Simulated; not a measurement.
## Li started in the widest void in rocksalt BaO, 65 atoms, charge 0

The calculation used DFT, PBEsol, PAW, plane waves.

Command:

```sh
dft run in.yaml --threads 8 --pin off --max-ram 118750MiB --runs-dir r --events-out ev --progress --plain --backend cuda --devices 0,
```

The input less its lattice and atoms (starting moments on atoms near the defect: 1 μB in all):

```yaml
crystal:
  symmetry: { detect: false }
kpoints:
  mp_grid: { grid: [1, 1, 1], shift: [0.25, 0.25, 0.25] }
hamiltonian:
  xc: pbesol
magnetization:
  spin_polarized: true
scf:
  occupations: { method: fermi_dirac, width: 0.01 }
relax:
  f_tol: 0.03
  max_steps: 80
  escape_saddle: false
  adjacent_minimum: "off"
output:
  forces: true
  eigenvalues: true
  populations: true
```

Start:

```
O Ba Li
1.0
    10.98076    0.00000    0.00000
     0.00000   10.98076    0.00000
     0.00000    0.00000   10.98076
O Ba Li
32 32 1
Cartesian
  2.7583 0.0196 0.0056
  2.7821 10.9571 5.5117
  2.7709 5.4476 0.0335
  2.7402 5.4966 5.5020
  8.2391 10.9719 0.0018
  8.2182 0.0291 5.4776
  8.1864 5.5089 0.0021
  8.2327 5.4664 5.5021
  0.0141 2.7048 10.9568
  0.0134 2.7155 5.5178
  0.0097 8.2207 10.9597
  0.0191 8.2195 5.4995
  5.5076 2.7461 0.0117
  5.4841 2.7634 5.4945
  5.5234 8.2402 10.9429
  5.4899 8.2467 5.5223
  10.9487 0.0285 2.7444
  10.9634 10.9755 8.2352
  0.0020 5.4533 2.7616
  0.0142 5.4793 8.2696
  5.4836 10.9582 2.7546
  5.4713 0.0260 8.2477
  5.5071 5.5059 2.7865
  5.5346 5.4995 8.2199
  2.7373 2.7420 2.7546
  2.7510 2.8000 8.1980
  2.7579 8.2686 2.7402
  2.7664 8.2485 8.2527
  8.2356 2.7645 2.7212
  8.2374 2.7743 8.2318
  8.2152 8.2217 2.7405
  8.1959 8.2445 8.2534
  0.0002 0.0439 10.9708
  10.9514 0.0132 5.5176
  10.9671 5.4796 0.0174
  0.0121 5.5157 5.5131
  5.5016 0.0344 0.0244
  5.4722 10.9557 5.4631
  5.4928 5.4843 10.9572
  5.5340 5.5060 5.5041
  2.7726 2.7499 0.0216
  2.7632 2.7318 5.4842
  2.7512 8.2307 0.0231
  2.7210 8.2712 5.4527
  8.2300 2.7296 10.9534
  8.2469 2.7427 5.4982
  8.2181 8.2111 0.0081
  8.2460 8.2432 5.5029
  2.7509 10.9801 2.7587
  2.7604 0.0243 8.2056
  2.7210 5.5040 2.7387
  2.7363 5.5028 8.2715
  8.2449 10.9550 2.7598
  8.2016 10.9686 8.2124
  8.2418 5.4855 2.7312
  8.2420 5.5288 8.2503
  10.9769 2.7689 2.7440
  0.0190 2.7405 8.2367
  0.0186 8.2686 2.7746
  10.9738 8.2120 8.2581
  5.5128 2.7479 2.7513
  5.4927 2.7212 8.2421
  5.4844 8.2435 2.7223
  5.5151 8.2742 8.2267
  4.1560 4.1356 4.1327
```

Steps:

| step | energy less the first (eV) | largest force component (eV/Å) |
| --- | --- | --- |
| start | 0.000 | 1.536 |
| 1 | -1.675 | 0.365 |
| 2 | -2.009 | 0.235 |
| 3 | -2.176 | 0.048 |
| 4 | -2.180 | 0.018 |

A structure on the way, about -2.01 eV from the start:

```xyz
65
Lattice="10.9808 0.0000 0.0000 0.0000 10.9808 0.0000 0.0000 0.0000 10.9808" Properties=species:S:1:pos:R:3 pbc="T T T"
O     2.7583    0.0217    0.0232
O     2.7587   10.9472    5.5123
O     2.7452    5.4787    0.0041
O     2.8632    5.3717    5.3757
O     8.2338    0.0068    0.0027
O     8.2218    0.0237    5.4834
O     8.2022    5.4966    0.0208
O     8.2596    5.4933    5.5062
O     0.0242    2.7271    0.0061
O    10.9669    2.7145    5.5112
O     0.0192    8.2095   10.9749
O     0.0219    8.2072    5.4829
O     5.5101    2.7369   10.9702
O     5.3675    2.8836    5.3656
O     5.5049    8.2221    0.0056
O     5.5082    8.2715    5.5084
O    10.9743    0.0156    2.7543
O    10.9714   10.9799    8.2297
O    10.9672    5.4819    2.7485
O     0.0300    5.4878    8.2454
O     5.4876   10.9512    2.7469
O     5.4773    0.0370    8.2316
O     5.3765    5.3731    2.8959
O     5.5249    5.5019    8.2584
O     2.8666    2.8713    2.8663
O     2.7424    2.7700    8.2337
O     2.7368    8.2773    2.7361
O     2.7500    8.2366    8.2365
O     8.2510    2.7508    2.7228
O     8.2203    2.7646    8.2176
O     8.2167    8.2222    2.7543
O     8.2201    8.2478    8.2344
Ba   10.9793    0.0141   10.9714
Ba   10.9513   10.9723    5.5122
Ba   10.9566    5.4900   10.9675
Ba    0.0243    5.4966    5.5007
Ba    5.4977   10.9697   10.9721
Ba    5.4867    0.0045    5.4726
Ba    5.4937    5.4887    0.0010
Ba    5.6492    5.6506    5.6505
Ba    2.7593    2.7506    0.0265
Ba    2.6112    2.6101    5.6279
Ba    2.7449    8.2665   10.9654
Ba    2.7425    8.2313    5.4858
Ba    8.2561    2.7358   10.9468
Ba    8.2245    2.7540    5.4986
Ba    8.2329    8.2388    0.0035
Ba    8.2594    8.2553    5.4973
Ba    2.7452    0.0254    2.7485
Ba    2.7506   10.9660    8.2512
Ba    2.5980    5.6333    2.6086
Ba    2.7525    5.4951    8.2308
Ba    8.2631   10.9571    2.7447
Ba    8.2265   10.9746    8.2354
Ba    8.2232    5.4879    2.7474
Ba    8.2572    5.5050    8.2645
Ba    0.0098    2.7505    2.7515
Ba   10.9703    2.7472    8.2579
Ba   10.9646    8.2728    2.7463
Ba    0.0029    8.2396    8.2574
Ba    5.6500    2.6119    2.6105
Ba    5.4894    2.7450    8.2129
Ba    5.4886    8.2153    2.7392
Ba    5.4939    8.2736    8.2565
Li    4.1476    4.1385    4.1337
```

End:

```xyz
65
Lattice="10.9808 0.0000 0.0000 0.0000 10.9808 0.0000 0.0000 0.0000 10.9808" Properties=species:S:1:pos:R:3 pbc="T T T"
O     2.7541    0.0147    0.0163
O     2.7446   10.9003    5.5010
O     2.7437    5.4972   10.9056
O     2.9358    5.3045    5.3096
O     8.2361    0.0083    0.0073
O     8.2263    0.0144    5.4908
O     8.2262    5.4920    0.0161
O     8.3244    5.4945    5.4961
O     0.0179    2.7455    0.0169
O    10.9022    2.7349    5.4988
O     0.0102    8.2266    0.0059
O     0.0174    8.2173    5.4894
O     5.4999    2.7391   10.9037
O     5.3062    2.9360    5.3075
O     5.4939    8.2213    0.0158
O     5.4976    8.3237    5.4965
O     0.0131    0.0127    2.7557
O     0.0044    0.0077    8.2376
O    10.9033    5.4961    2.7443
O     0.0143    5.4919    8.2257
O     5.4956   10.9038    2.7471
O     5.4886    0.0176    8.2293
O     5.3078    5.3108    2.9420
O     5.4951    5.4969    8.3284
O     2.9315    2.9405    2.9296
O     2.7389    2.7493    8.3160
O     2.7410    8.3253    2.7405
O     2.7512    8.2313    8.2245
O     8.3175    2.7483    2.7372
O     8.2233    2.7603    8.2214
O     8.2248    8.2322    2.7495
O     8.2373    8.2462    8.2354
Ba    0.0022    0.0048    0.0042
Ba   10.9517   10.9536    5.5014
Ba   10.9516    5.5018   10.9520
Ba    0.0142    5.4870    5.4863
Ba    5.5014   10.9537   10.9539
Ba    5.4858    0.0129    5.4840
Ba    5.4858    5.4863    0.0119
Ba    5.6364    5.6359    5.6372
Ba    2.7598    2.7600    0.0174
Ba    2.6085    2.6095    5.6348
Ba    2.7410    8.2716   10.9548
Ba    2.7572    8.2285    5.4829
Ba    8.2683    2.7419   10.9530
Ba    8.2270    2.7593    5.4850
Ba    8.2386    8.2400    0.0037
Ba    8.2683    8.2676    5.5032
Ba    2.7603    0.0151    2.7599
Ba    2.7418   10.9526    8.2698
Ba    2.6072    5.6345    2.6073
Ba    2.7575    5.4833    8.2287
Ba    8.2688   10.9535    2.7423
Ba    8.2389    0.0019    8.2401
Ba    8.2282    5.4835    2.7593
Ba    8.2678    5.5031    8.2675
Ba    0.0150    2.7611    2.7593
Ba   10.9529    2.7411    8.2707
Ba   10.9527    8.2709    2.7416
Ba    0.0035    8.2409    8.2404
Ba    5.6344    2.6121    2.6105
Ba    5.4827    2.7577    8.2263
Ba    5.4839    8.2262    2.7589
Ba    5.5018    8.2685    8.2676
Li    4.1201    4.1259    4.1242
```

The run converged.

Time: 13 s of wall time on one NVIDIA GB300 with 8 processor threads, on a host shared with other runs; peak host memory 2.2 GiB.

How much energy did the relaxation gain, and which atom moved most?

2.18 eV in 4 steps, from a start with small random displacements (neighbours that lie too close to an added atom are first pushed off); atom 4 (O) moved 0.33 Å, the median atom 0.05 Å (drift of the whole cell removed).

The moment started at 1 μB and ended at 1.0 μB; no other spin state is shown. The program warned that the state may not be the lowest. The one k point has no symmetry partners, which can distort the end along one axis.
